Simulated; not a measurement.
An input:

```yaml
crystal:
  lattice:
    - [2.8750831893, 0.0, 0.0]
    - [-1.4375415946, 2.4898950799, 0.0]
    - [0.0, 0.0, 4.7937438094]
  atoms:
    - { symbol: Pd, position: [0.3333333333, 0.6666666667, 0.25], spin: 0.368 }
    - { symbol: Pd, position: [0.6666666667, 0.3333333333, 0.75], spin: 0.368 }
hamiltonian:
  xc: rpbe
  pseudopotentials:
    kind: paw
    paw:
      Pd: "pseudopotentials/Pd.paw"
basis:
  ecutwfc: 420
  fft_grid_basis: typed
kpoints:
  mp_grid: { grid: [15, 15, 8], shift: [0, 0, 0] }
magnetization:
  spin_polarized: true
scf:
  occupations: { method: fermi_dirac, width: 0.05 }
  lower_state_search: "off"
output:
  stress: true
```

Terminal output

```
Engine: dft, aarch64-unknown-linux-gnu
Pseudopotentials: kind: paw
Pseudopotential: Pd, paw, valence charge 18, recommended cutoff 420 eV (normal) 
Functional definition: RPBE
  parameter kappa = 0.804
  parameter beta = 0.06672455060314922
  exchange = rpbe_x(kappa = kappa, mu = beta*pi^2/3)
  correlation = pbe_c(beta = beta)
Crystal: 2 atoms, lattice volume = 34.317 Å³
Basis set: ecut = 420 eV, 677 PW (Γ)
Bands: 23, of which v1, the nominal top of the filled ones, is band 18 counted from 1 (17 counted from 0)
Symmetry: 24 space group operations
Space group: P63/mmc (ITA 194), of the structure as read, at distance tolerance 3.2e-5 Å
Magnetic group: BNS 194.263 (UNI 1493), of the structure as read, at distance tolerance 3.2e-5 Å
k-points: 135 of 1800
Non-local potential: Pd, projectors of the file, l = 0: 2, l = 1: 2, l = 2: 2, l = 3: 1
PAW form: soft (Blöchl's): semilocal exchange-correlation on the pseudo side does not see the compensation charge
PAW frozen core: Pd, regenerated for the run's functional, and the local potential with it (the file was generated under x = pbe(κ = 0.804, μ = 0.2195149727645171), c = pbe(β = 0.06672455060314922))
PAW one-centre angular grid: Pd, 590 points (default); XC on 64 Gauss nodes
Initial density: superposition of atomic densities (chi_scale 0.1, normalization cell)
Starting moments: Σ|m| = 0.736 μB on 2 of 2 sites
Initial wavefunctions: pseudopotential atomic-orbital guess
Functional: x = rpbe, c = pbe(β = 0.06672455060314922)
SCF iter   1: F=—  HF=-13962.671936 eV  |F-HF|=—  |Δ(HF+E_count)|=         —  Δρ=6.98e-2 (↑6.98e-2 ↓6.75e-2)  dr2=7.03e0  dr2_m=5.10e-3  M=0.673 μB ∫|m|=0.683 μB  β_m=0.30  ethr=3.10e-3  ⟨swp⟩=5.4  Hψ=26256  notcnv=0
spin=Collinear: Kerker preconditioning applied to the charge; magnetization (m = ρ↑ − ρ↓) channel mixes plain (no charge-response kernel on spin).
SCF iter   2: F=—  HF=-13961.508328 eV  |F-HF|=—  |Δ(HF+E_count)|=    1.16e0  Δρ=3.89e-2 (↑3.77e-2 ↓3.89e-2)  dr2=2.23e0  dr2_m=2.15e-3  M=0.686 μB ∫|m|=0.708 μB  β_m=1.00  ethr=3.10e-3  ⟨swp⟩=2.4  Hψ=12425  notcnv=0  defer=82
SCF iter   3: F=—  HF=-13961.017108 eV  |F-HF|=—  |Δ(HF+E_count)|=   4.91e-1  Δρ=1.37e-2 (↑1.37e-2 ↓1.36e-2)  dr2=1.13e-1  dr2_m=9.77e-4  M=0.713 μB ∫|m|=0.754 μB  β_m=1.00  ethr=3.10e-3  ⟨swp⟩=2.1  Hψ=10041  notcnv=0  defer=82
SCF iter   4: F=—  HF=-13961.030758 eV  |F-HF|=—  |Δ(HF+E_count)|=   1.37e-2  Δρ=2.45e-3 (↑2.29e-3 ↓2.45e-3)  dr2=3.27e-3  dr2_m=2.36e-4  M=0.732 μB ∫|m|=0.782 μB  β_m=1.00  ethr=3.14e-4  ⟨swp⟩=2.0  Hψ=13899  notcnv=0  defer=116
SCF iter   5: F=—  HF=-13961.032566 eV  |F-HF|=—  |Δ(HF+E_count)|=   1.81e-3  Δρ=1.97e-3 (↑1.97e-3 ↓1.81e-3)  dr2=1.64e-3  dr2_m=7.45e-5  M=0.743 μB ∫|m|=0.797 μB  β_m=1.00  ethr=9.08e-6  ⟨swp⟩=2.0  Hψ=9567  notcnv=0  defer=116
SCF iter   6: F=—  HF=-13961.034318 eV  |F-HF|=—  |Δ(HF+E_count)|=   1.75e-3  Δρ=5.18e-4 (↑3.78e-4 ↓5.18e-4)  dr2=8.53e-5  dr2_m=3.21e-5  M=0.750 μB ∫|m|=0.806 μB  β_m=0.30  ethr=4.56e-6  ⟨swp⟩=2.0  Hψ=10706  notcnv=0  defer=116
Mixer restart at iter 6: flushing history
spin-set hold released at iteration 6 (site moments contracting): the magnetisation degrees of freedom join the quasi-Newton model from the next iteration; the mixer history was flushed
SCF iter   7: F=—  HF=-13961.034532 eV  |F-HF|=—  |Δ(HF+E_count)|=   2.14e-4  Δρ=5.12e-4 (↑3.50e-4 ↓5.12e-4)  dr2=6.38e-5  dr2_m=3.93e-5  M=0.753 μB ∫|m|=0.810 μB  β_m=0.65  ethr=2.37e-7  ⟨swp⟩=1.0  Hψ=6097  notcnv=0  defer=116
SCF iter   8: F=—  HF=-13961.034802 eV  |F-HF|=—  |Δ(HF+E_count)|=   2.70e-4  Δρ=3.12e-4 (↑3.12e-4 ↓2.45e-4)  dr2=6.87e-6  dr2_m=2.31e-5  M=0.764 μB ∫|m|=0.824 μB  β_m=0.82  ethr=1.77e-7  ⟨swp⟩=2.0  Hψ=9620  notcnv=0  defer=116
SCF iter   9: F=—  HF=-13961.034816 eV  |F-HF|=—  |Δ(HF+E_count)|=   1.48e-5  Δρ=1.47e-4 (↑6.32e-5 ↓1.47e-4)  dr2=3.76e-6  dr2_m=3.10e-6  M=0.767 μB ∫|m|=0.829 μB  β_m=0.86  ethr=1.91e-8  ⟨swp⟩=2.1  Hψ=10226  notcnv=0  defer=116
iter 10 did not close the SCF: its close was put off for a magnetic moment that had not settled (scf_convergence_deferred on its scf_iter line)
SCF iter  10: F=-13961.034818 eV  HF=-13961.034818 eV  |F-HF|=1.79e-8  |Δ(HF+E_count)|=   1.09e-6  Δρ=1.22e-5 (↑4.68e-6 ↓1.22e-5)  dr2=3.76e-8  dr2_m=1.43e-8  M=0.769 μB ∫|m|=0.832 μB  β_m=0.93  ethr=2.78e-10  ⟨swp⟩=2.6  Hψ=23366  notcnv=0
iter 11 did not close the SCF: its close was put off for a magnetic moment that had not settled (scf_convergence_deferred on its scf_iter line)
SCF iter  11: F=-13961.034818 eV  HF=-13961.034818 eV  |F-HF|=8.53e-10  |Δ(HF+E_count)|=   3.49e-8  Δρ=3.59e-6 (↑1.71e-6 ↓3.59e-6)  dr2=5.55e-9  dr2_m=8.37e-10  M=0.769 μB ∫|m|=0.832 μB  β_m=0.96  ethr=1.04e-10  ⟨swp⟩=1.9  Hψ=18666  notcnv=0
SCF iter  12: F=-13961.034818 eV  HF=-13961.034818 eV  |F-HF|=9.09e-12  |Δ(HF+E_count)|=   3.19e-9  Δρ=3.87e-7 (↑3.87e-7 ↓2.62e-7)  dr2=9.38e-11  dr2_m=5.61e-12  M=0.769 μB ∫|m|=0.832 μB  ethr=1.54e-11  ⟨swp⟩=1.0  Hψ=16118  notcnv=0
SCF 1 converged in 12 iterations: F = -13961.034818 eV  dr2 = 9.38e-11
SCF converged after 12 iterations
Magnetization: 0.7693 μB (18.3847 up, 17.6153 down)
Absolute magnetization: 0.8321 μB (∫|ρ↑−ρ↓|, with the PAW one-centre terms)
Spin contamination: 0.0030 ħ² per cell (⟨S²⟩ above its minimum at these occupations)
Per-site moments (μB) at R_I (Å): [(0.3989807911409345, 1.1859718155797285), (0.3989807911409345, 1.1859718155797285)]
Free energy (F): -13961.034818 eV
Harris-Foulkes:  -13961.034818 eV  (|F-HF|=9.09e-12)
Internal energy: -13961.001405 eV  (E = F + TS)
E sigma→0 (E₀):  -13961.018112 eV
Entropy (-TS):   -0.033412 eV (-16.706 meV/atom)
Fermi energy:    16.251286 eV
--- Per-component energies (eV) ---
  E_band       = -384.293849
  E_kinetic    = 1023.031395
  E_local      = -3921.045444  (includes V_loc(G=0)·N_el)
  E_nonlocal   = 433.772097
  E_hartree    = 1578.916621
  E_xc         = -335.354974
  E_vxc        = -419.701949  (∫ρ·V_xc dr)
  E_paw        = -7516.091614  (= ΣΔE_a)
  E_vpaw       = -658.182993  (= ΣTr[D̂ρ^β])
  E_aug_tail   = 0.000383  (compensation charges beyond the density's cutoff)
  E_ewald      = -5224.012188
  E_core_change = -0.217683  (= ΣΔE_core)
  E_smearing   = -0.033412  (= −TS)
  E_closure    = 0.000000  (closes the sum)
  Σ components = -13961.034818   (vs F -13961.034818, Δ=0.00e0)
--- Stress (GPa, compression-positive) ---
       -8.978807       0.000000       0.000000
        0.000000      -8.978807      -0.000000
        0.000000      -0.000000      -9.111141
  P = ⅓ Tr σ = -9.0229 GPa (-90.229 kbar)
```

Time and hardware: the RPBE equation of state behind this (2 atoms in its input) needed 7.5 s of wall time on 2 threads of Arm Neoverse V2. The host was shared, and the program was a development build.
